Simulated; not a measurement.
CmN, relaxed from a CuPt-type start to space group Fm-3m (read at 0.02 Å)

The computed numbers are results of PBEsol, scalar-relativistic (collinear spin) in a plane-wave PAW code at 420 eV, 12×12×12 k-mesh, Gaussian smearing of 0.05 eV. The datasets are the program's generated set soft_2.

```
Cm N
1.0
     1.74798    1.00920    2.85458
    -1.74798    1.00920    2.85458
     0.00000   -2.01839    2.85458
Cm N
1 1
Direct
  0.50000 0.50000 0.50000
  0.00000 0.00000 0.00000
```

This is a trial structure: such lanthanide and actinide compounds mostly take the rock-salt structure.

Magnetic state: ferromagnetic, site spin moments Cm 6.31; N -0.13 μB.

Cell and atoms are those of this level's equilibrium.

Path: Γ–X–U | K–Γ–L–W–X, with Γ = (0.000, 0.000, 0.000), X = (0.500, 0.500, 0.000), U = (0.625, 0.625, 0.250), K = (0.750, 0.375, 0.375), L = (0.500, 0.500, 0.500), W = (0.750, 0.500, 0.250) in reciprocal vectors of the calculation's cell.

Is it a metal or an insulator, and if it has a gap, where are the band edges on this path?

A metal: bands cross the Fermi level.

Bands as a text map, energy in eV from the Fermi level (dashes), each leg drawn with the same width, + spin up, o spin down, # both:
```
  2.86 |oo#oooooooooo         ooo+++            +   oooo
  2.57 |ooo      ooo        +#oooo                  oo  
  2.29 | +oo        oooo+   o#   ##              +oo    
  2.00 |oo oo           ooooo##o##oooooooooooooooo      
  1.71 |+ooooooooooooooooooo o+++o   ooooooooooooo#ooooo
  1.43 | + ooooooooooo##o  oo     oo       ooooooooooooo
  1.14 |       oooooo#ooooo         ooooooooo    oo#oooo
  0.86 |+ +         +   o o    +    oo      ooooo       
  0.57 |o#o        +  oo   ooo#o#ooo             o  +   
  0.29 |  +#  +++++  o           +                o  +++
  0.00 |-+-+#+---++oo--------+---------------------o-+--
 -0.29 |    +o    o+         +   +                  #   
 -0.57 |      oooo  +       +     +                  ooo
 -0.86 |  +  +       +      +     +                +    
 -1.14 |       ooo    ++   ++      +              +  ooo
 -1.43 |   +  +   oooooo+ ++       +        ++++++ooo   
 -1.71 |      o##+++++++#+++        +     ++++ooo#+++###
 -2.00 |++++##+++###+++++##++++++++++++++++++#++++####++
 -2.29 |ooo#++++++####+++++##oooo  +++    ++#+++++++#+++
 -2.57 |   ++#      o oo+ +++o   oo++++++++oo   ++++    
 -2.86 |+#+          o  o+  o++++#+o      oo++++++ o    
 -3.14 |     ++++++++ oo o+  o      o     o++     #+++++
 -3.43 |  o+++    +++++++ o#+     o  ooooo++     o  ++  
 -3.71 |+++ o        +  o+++#+++++++++++++   oooo  +    
 -4.00 | + o+         ++     +   + o        o    ++     
 -4.29 |  +             +o o      +        o ++++       
 -4.57 |   +              o +       o       +           
 -4.86 |                 + +       +      o+            
        Γ      X      UK       Γ       L       W       X
```

Formal charges Cm³⁺, N³⁻ leave Cm³⁺ with an open 5f⁷ shell. Exchange should fill one spin channel of a half-filled shell and leave an insulator, so a metal points to the functional or the structure. The run still finds no gap: within 0.1 eV of the Fermi level the projected states are 42 % Cm 6d, 31 % Cm 5f, 25 % N 2p.

Without a U the 5f levels of Cm lie too near the Fermi level, so their share of the states there, and what hangs on it, is overstated. These numbers lack spin–orbit coupling. The run wasn't fully tested for a lower electronic state. Site moments are of spin, integrated over atomic spheres. No antiparallel order was tried.

The run behind this (2 atoms in its input, 2 SCF iterations) took 13 s of wall time on 4 threads (processor not recorded). The program was a development build.
